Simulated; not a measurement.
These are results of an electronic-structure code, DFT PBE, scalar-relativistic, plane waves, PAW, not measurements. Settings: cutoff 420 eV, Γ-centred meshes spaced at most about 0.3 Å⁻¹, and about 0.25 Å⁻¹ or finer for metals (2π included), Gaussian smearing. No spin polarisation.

All energies are static (0 K, no zero-point motion).

Compare these two cells of Hf2TiTe5, each relaxed at this level.

A.

```cif
data_structure
_symmetry_space_group_name_H-M 'P3m1'
_symmetry_Int_Tables_number 156
_cell_length_a 3.9905
_cell_length_b 3.9905
_cell_length_c 17.6879
_cell_angle_alpha 90.000
_cell_angle_beta 90.000
_cell_angle_gamma 120.000
_cell_volume 243.93
loop_
_atom_site_label
_atom_site_type_symbol
_atom_site_symmetry_multiplicity
_atom_site_Wyckoff_symbol
_atom_site_fract_x
_atom_site_fract_y
_atom_site_fract_z
_atom_site_occupancy
Hf1 Hf 1 c 0.66667 0.33333 0.40730 1
Hf2 Hf 1 b 0.33333 0.66667 0.99661 1
Ti1 Ti 1 a 0.00000 0.00000 0.59770 1
Te1 Te 1 b 0.33333 0.66667 0.50733 1
Te2 Te 1 c 0.66667 0.33333 0.68863 1
Te3 Te 1 a 0.00000 0.00000 0.30894 1
Te4 Te 1 c 0.66667 0.33333 0.09657 1
Te5 Te 1 a 0.00000 0.00000 0.89692 1
```

B.

```cif
data_structure
_symmetry_space_group_name_H-M 'P-3m1'
_symmetry_Int_Tables_number 164
_cell_length_a 3.9002
_cell_length_b 3.9002
_cell_length_c 17.8660
_cell_angle_alpha 90.000
_cell_angle_beta 90.000
_cell_angle_gamma 120.000
_cell_volume 235.36
loop_
_atom_site_label
_atom_site_type_symbol
_atom_site_symmetry_multiplicity
_atom_site_Wyckoff_symbol
_atom_site_fract_x
_atom_site_fract_y
_atom_site_fract_z
_atom_site_occupancy
Hf1 Hf 2 d 0.66667 0.33333 0.60559 1
Ti1 Ti 1 a 0.00000 0.00000 0.00000 1
Te1 Te 2 d 0.66667 0.33333 0.90635 1
Te2 Te 1 b 0.00000 0.00000 0.50000 1
Te3 Te 2 d 0.66667 0.33333 0.29537 1
```

Task: Which placement of the atoms is lower in energy, and by how much?

Result: A is lower, by 55 meV/atom. The two share one framework of sites and differ in which element sits where. A has space group P3m1 (No. 156), 30.5 Å³/atom and no gap on its mesh; B has space group P-3m1 (No. 164), 29.4 Å³/atom and no gap. Counting Te atoms around Hf and Ti (those within 1.25 times the shortest such distance or 1.15 times the sum of covalent radii, 1.27 where that leaves under three), A and B both have Hf 6, Ti 6. In A, Hf on its first site is surrounded by 6 Te at 2.89–2.90 Å; Ti is surrounded by 6 Te at 2.80–2.81 Å; Te on its first site has 3 Ti at 2.80 Å and 3 Hf at 2.90 Å; 5 more sites not described. In B, around Hf lie 6 Te at 2.86–2.94 Å; Ti is surrounded by 6 Te at 2.81 Å; Te on a site of symmetry 3m is surrounded by 3 Ti at 2.81 Å; 2 more sites not described. Both come from invented guesses.

No dispersion correction is applied, so the spacing and binding between layers, chains or molecules are poorly described (P3m1, P-3m1), and this can change margins and order among such cells. Spin–orbit coupling, which can matter for Hf and Te, is left out. Cells relaxed within their symmetry can be saddle points.
